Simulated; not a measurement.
Structure relaxation of VP₃

The calculation used an electronic-structure code, DFT PBE, scalar-relativistic, plane waves, PAW. Cutoff 420 eV, Γ-centred k mesh, Gaussian smearing, no spin polarisation in the final step.

The start puts VP₃ on the ReO3 structure type (Pm-3m, No. 221), with V in place of Re, P in place of O, at a guessed volume.

```
CELL_PARAMETERS angstrom
4.33734 0.00000 0.00000
0.00000 4.33734 0.00000
0.00000 0.00000 4.33734
ATOMIC_POSITIONS crystal
V 0.00000 0.00000 0.00000
P 0.50000 0.00000 0.00000
P 0.00000 0.50000 0.00000
P 0.00000 0.00000 0.50000
```

Cell and atoms relax at zero pressure; the relaxation can't lower the symmetry of the start. After a coarse first stage the cell is made exact in the group found at 0.06 Å.

Formation energies are uncorrected and refer to the elements' standard structures at the same level.

Problem. Which crystal results?

Solution. It keeps Pm-3m (No. 221). The result has the ReO3 structure. Conventional cell: a = 4.503 Å. V has 6 P at 2.25 Å; around P lie 2 V at 2.25 Å.

```cif
data_structure
_symmetry_space_group_name_H-M 'Pm-3m'
_symmetry_Int_Tables_number 221
_cell_length_a 4.5031
_cell_length_b 4.5031
_cell_length_c 4.5031
_cell_angle_alpha 90.000
_cell_angle_beta 90.000
_cell_angle_gamma 90.000
_cell_volume 91.31
loop_
_atom_site_label
_atom_site_type_symbol
_atom_site_symmetry_multiplicity
_atom_site_Wyckoff_symbol
_atom_site_fract_x
_atom_site_fract_y
_atom_site_fract_z
_atom_site_occupancy
V1 V 1 a 0.00000 0.00000 0.00000 1
P1 P 3 d 0.50000 0.00000 0.00000 1
```

Problem. What are its volume, energy, density and gap?

Solution. The volume per atom is 22.83 Å³ and the density is 2.62 g/cm³. The energy over the elements is 0.30 eV/atom and the gap on the 10×10×10 mesh is 0 eV (a metal).

The final run used a 10×10×10 mesh on its 4-atom cell and 0.10 eV smearing. The k mesh leaves about 4 meV/atom of noise in metals. Symmetry constrained the relaxation, so the result can be a saddle point. The steps took about 26 core-seconds in all.

Cost: 3 runs of about 0.43 core-minutes in all, on Arm Neoverse V2 (shared hosts).